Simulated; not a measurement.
# Structures of Ta$_{3}$Ti: which is lowest?

Plane-wave DFT with scalar-relativistic PAW potentials, cutoff 420 eV, Γ-centred meshes chosen by cell and gap, Gaussian smearing with energies taken to zero width. Every cell was relaxed (cell and atoms) in a run of its own, within the symmetry of its start. Functional: PBE.

Relaxed structures (starts from databases or built by putting these elements on another compound's sites):
A. Pm-3n, 8 atoms in the computed cell, a = 5.262 Å; sites (symmetry × multiplicity) Ti m-3. × 2, Ta -4m.2 × 6; start: built
B. I4/mmm, 4 atoms in the computed cell, a = 3.945 Å, c = 9.357 Å; sites (symmetry × multiplicity) Ti 4/mmm × 2, Ta -4m2 × 4 + 4/mmm × 2; start: built
C. P6_3/mmc, 8 atoms in the computed cell, a = 5.790 Å, c = 5.042 Å; sites (symmetry × multiplicity) Ti -6m2 × 2, Ta mm2 × 6; start: built
D. Fm-3m, 4 atoms in the computed cell, a = 6.600 Å; sites (symmetry × multiplicity) Ti m-3m × 4, Ta -43m × 8 + m-3m × 4; start: built

Problem. Rank them by energy. Could pressure change the order?

Solution.
| structure | group | E − E(lowest) (meV/atom) | V (Å³/atom) | gap on mesh (eV) |
| --- | --- | --- | --- | --- |
| A | Pm-3n | 0.0 | 18.21 | 0.00 |
| D | Fm-3m | 16.8 | 17.97 | 0.00 |
| B | I4/mmm | 116 | 18.20 | 0.00 |
| C | P6_3/mmc | 196 | 18.30 | 0.00 |

A is lowest, 17 meV/atom under D. The two lowest differ in volume by under 3 %, too little for a first-order estimate of what pressure does to that pair (other pairs aren't weighed here); with rigid cells even 3 % in favour of the higher one would need about 5 GPa. Other structures may lie lower than all of these, and vibrations aren't counted.

Spin-orbit coupling is left out, which matters for the bands of heavy elements.

Cost: 4 timed runs behind this (PBE cell relaxation; inputs of 4 to 8 atoms) needed 21 to 89 s of wall time each, on one thread of Intel Xeon 6975P-C (Granite Rapids). Launch command: `dft run input.yaml --threads 1 --pin off --max-ram 2560MiB --backend cpu --events-out ev --progress --plain --runs-dir out`. The hosts were shared with other jobs. The program was a development build.
